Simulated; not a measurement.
Method: DFT PBE, scalar-relativistic, plane waves, PAW. All cells share a 420 eV cutoff and Γ-centred k meshes spaced at most about 0.3 Å⁻¹ (about 0.25 or finer for metals, 2π included). Collinear spin in cells that started with moments and kept them past the coarse steps, no spin elsewhere.

Each of these unrelaxed guesses is relaxed in cell and atoms within its symmetry. A guess keeps its type if space group and coordination stay and the shape of the cell changes little (axis ratios within about 15 %, angles within 6°); the volume may change.

1. CaGeN

```
Ca Ge N
1.0
     4.04054    0.00000    0.00000
    -2.02027    3.49921    0.00000
     0.00000    0.00000    4.19835
Ca Ge N
1 1 1
Direct
  0.00000 0.00000 0.00000
  0.33333 0.66667 0.50000
  0.66667 0.33333 0.50000
```

2. Sc2N2O (collinear spin from parallel moments)

```
Sc N O
1.0
    -2.89216    2.89216    3.57767
     2.89216   -2.89216    3.57767
     2.89216    2.89216   -3.57767
Sc N O
4 4 2
Direct
  0.87940 0.37940 0.25880
  0.37940 0.12060 0.50000
  0.12060 0.62060 0.74120
  0.62060 0.87940 0.50000
  0.33120 0.83120 0.16240
  0.83120 0.66880 0.50000
  0.66880 0.16880 0.83760
  0.16880 0.33120 0.50000
  0.25000 0.25000 0.00000
  0.75000 0.75000 0.00000
```

3. GaCu3W

```
Ga Cu W
1.0
     3.80465    0.00000    0.00000
     0.00000    3.80465    0.00000
     0.00000    0.00000    4.54778
Ga Cu W
1 3 1
Direct
  0.50000 0.50000 0.36288
  0.00000 0.50000 0.68937
  0.00000 0.00000 0.18866
  0.50000 0.00000 0.68937
  0.00000 0.00000 0.80600
```

Question: Which guesses survive the relaxation?

Answer: Guess 1 keeps its type.

```
guess  kept  start group  end group  V start (Å³/atom)  V end  b/a and c/a, end over start  nearest neighbours start  nearest neighbours end
    1   yes        P-6m2      P-6m2               19.8   17.1                   1.00, 1.03          Ca 12, Ge 3, N 3        Ca 12, Ge 3, N 3
    2    no       I4/mcm     I4/mcm               12.0   12.0                   1.00, 0.48           N 3, O 16, Sc 3          N 5, O 2, Sc 5
    3    no         P4mm       P4mm               13.2   14.4                   1.00, 1.74         Cu 1/2, Ga 4, W 5       Cu 8/9, Ga 8, W 9
```

Neighbours count within 15 % of an atom's shortest distance; end groups are read at 0.02 Å (0.05 Å in metals).

Spin–orbit coupling, which can matter for W, is left out. In CaGeN P-6m2 an odd number of electrons in the primitive cell allows no gap without spin; a larger cell or a magnetic state could open one. The magnetic state reached may not be the lowest. Cells relaxed within their symmetry can be saddle points.

In counts of neighbours, a slash parts the counts of unlike sites.

Time and hardware: 3 of the runs behind this (PBE cell relaxation; inputs of 3 to 10 atoms) took 53 s to 7.5 min of wall time each, on one thread of various AMD EPYC and Intel Xeon processors. Launch command: `dft run input.yaml --threads 1 --pin off --max-ram 2560MiB --backend cpu --events-out ev --progress --plain --runs-dir out`. The hosts were shared, so the times are rough. The program was a development build.
